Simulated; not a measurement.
## BRh: from a trial structure to a relaxed crystal

Level of theory: DFT PBE, scalar-relativistic, plane waves, PAW. Cutoff 420 eV, Γ-centred k mesh, Gaussian smearing, no spin polarisation in the final step.

BRh was placed on the zinc blende structure type (F-43m, No. 216), with B in place of Zn, Rh in place of S, at a guessed volume.

```yaml
crystal:
  lattice:
    - [0.00000, 2.20350, 2.20350]
    - [2.20350, 0.00000, 2.20350]
    - [2.20350, 2.20350, 0.00000]
  atoms:
    - { symbol: B, position: [0.00000, 0.00000, 0.00000] }
    - { symbol: Rh, position: [0.75000, 0.75000, 0.75000] }
```

Steps on the 6×6×6 mesh (2 atoms). 6 of 7 steps are shown, and the free energy counts from the last. Trial steps that were taken back and renewals of the plane-wave basis can be among the rows.

| step | ΔF (meV/atom) | V (Å³/atom) | P (GPa) |
| --- | --- | --- | --- |
| 1 | 236.5 | 10.70 | 44.95 |
| 2 | 23.4 | 12.01 | 10.80 |
| 3 | 4.7 | 12.49 | 2.23 |
| 4 | 3.9 | 12.62 | 0.16 |
| 5 | 0.1 | 12.62 | 0.49 |
| 7 | 0.0 | 12.65 | 0.02 |

A final relaxation ran on a 14×14×14 mesh. The relaxed crystal, F-43m (No. 216):

Space group F-43m (No. 216). a = 4.660 Å, b = 4.660 Å, c = 4.660 Å, α = 90.00°, β = 90.00°, γ = 90.00°
```csv
atom,site,symmetry,x,y,z
B,4a,-43m,0.0000,0.0000,0.0000
Rh,4c,-43m,0.2500,0.2500,0.2500
```

For BRh, the volume per atom is 12.65 Å³. The density is 7.46 g/cm³, the energy over the elements is 0.010 eV/atom and the gap on the 14×14×14 mesh is 0.34 eV.

Formation energies are uncorrected and refer to the elements' standard structures at the same level.

The final run used a 14×14×14 mesh on its 2-atom cell and 0.02 eV smearing.

A later test with randomly moved atoms came back to it.

Cost: 6 runs of about 3.3 core-minutes in all, on Arm Neoverse V1 (shared hosts).